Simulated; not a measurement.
**RbYSe2: reading a single point**

```yaml
crystal:
  lattice:
    - [4.26153, -0.01030, -0.04005]
    - [-2.13969, 3.71891, -0.06324]
    - [-2.20629, 1.06890, 7.87845]
  atoms:
    - { symbol: Se, position: [0.28218, 0.80852, 0.74821] }
    - { symbol: Se, position: [0.80163, 0.25906, 0.27811] }
    - { symbol: Y, position: [0.50908, 0.52414, 0.45728] }
    - { symbol: Rb, position: [0.96987, 0.98410, 0.00805] }
```

Method: BLYP, no spin polarisation; PAW, plane waves to 420 eV, 5×5×3 Γ-centred mesh, fermi-dirac occupations (width 0.1127 eV), atoms fixed.

Formation energy: -1.47 eV an atom against the elements' usual phases (free molecules for gases, crystals otherwise, with no correction for O₂ or N₂), so it is bound against them; other compounds may still compete. Relaxing would lower it.
Electronic structure: The gap on the k mesh is 0.79 eV; the mesh may miss the band edges, so the true gap of this level can be smaller.
Band edges: Within 0.7 eV of the edges, the states project mainly on Se p (87 %) below the gap and on Y d (80 %) above it.
Stress: The pressure is 1.9 GPa (compression positive), so with the atoms held at these fractions the cell would first expand; the forces are large, so a full relaxation may end otherwise. The principal stresses -1.8, 2.3, 5.2 GPa differ, so its shape would change too.
Forces: The largest is on Se1: 3.05 eV/Å, components (-0.39, -0.40, -3.00). It makes 142° with the line to a nearest neighbour, Rb4 at 2.97 Å, pointing away from it.

Origin: a cell with some sites substituted, so it need not be a known compound. Caveats: an odd or shifted mesh can miss the band edges, so this level's true gap may be smaller; atoms or cell far from equilibrium; forces of this functional can be a tenth off on these datasets.

Time and hardware: the run behind this (4 atoms in its input) took 44 s (wall time) on 2 threads (processor not recorded). The program was a development build.
